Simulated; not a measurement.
Li₂S (antifluorite): gap against strain (isotropic on every length)

Li₂S (antifluorite), relaxed with r2SCAN in a PAW code, then strained (isotropic on every length; changes of length per length, axes as in the cell below) with the atoms relaxed again within the symmetry that is left. Space group Fm-3m (No. 225), cubic; conventional cell a = 5.691 Å, 15.36 Å³ an atom. S has 8 Li at 2.46 Å; Li has 4 S at 2.46 Å. Calculated for a static, non-magnetic cell.

```xyz
3
Lattice="0.0000 2.8453 2.8453 2.8453 0.0000 2.8453 2.8453 2.8453 0.0000" Properties=species:S:1:pos:R:3 pbc="T T T"
S     0.0000    0.0000    0.0000
Li    1.4226    1.4226    1.4226
Li    4.2679    4.2679    4.2679
```

Gaps are the least over each mesh (PBE 8×8×8, r2SCAN 8×8×8, HSE06 6×6×6 when unstrained) and the special points, which keep their unstrained names; stress is the change from the unstrained cell, compression positive.

```tsv
strain (%)	gap, PBE (eV)	gap, r2SCAN (eV)	gap, HSE06 (eV)	edges, HSE06	mean stress, r2SCAN (GPa)	energy rise, r2SCAN (meV/atom)
-4.92	3.249	3.740	4.202	Γ → X	+8.59	51.1
-1.0	3.368	3.854	4.316	Γ → X	+1.35	1.9
0.0	3.389	3.874	4.335	Γ → X	0.00	0.0
+0.5	3.398	3.882	4.343	Γ → X	-0.62	0.4
+4.0	3.442	3.922	4.379	Γ → X	-3.97	26.1
+4.86	3.448	3.926	4.382	Γ → X	-4.57	37.6
```

Between zero and the nearest strains the slope of the HSE06 gap against strain is +0.019 eV per percent for negative and +0.017 for positive strain.

The meshes of the hybrids are coarse, so their gaps aren't converged to the digits shown.

Wall time of the runs with 3 atoms in the input: PBE single point (6 runs), 0.45 to 2.2 s each; r2SCAN single point (6 runs), 1.1 to 3.6 s each; HSE06 single point (6 runs), 15 to 64 s each. They ran on 2 to 4 threads of Arm Neoverse V1 (where recorded). This isn't a like-for-like benchmark. Some hosts were shared, and the program was a development build.
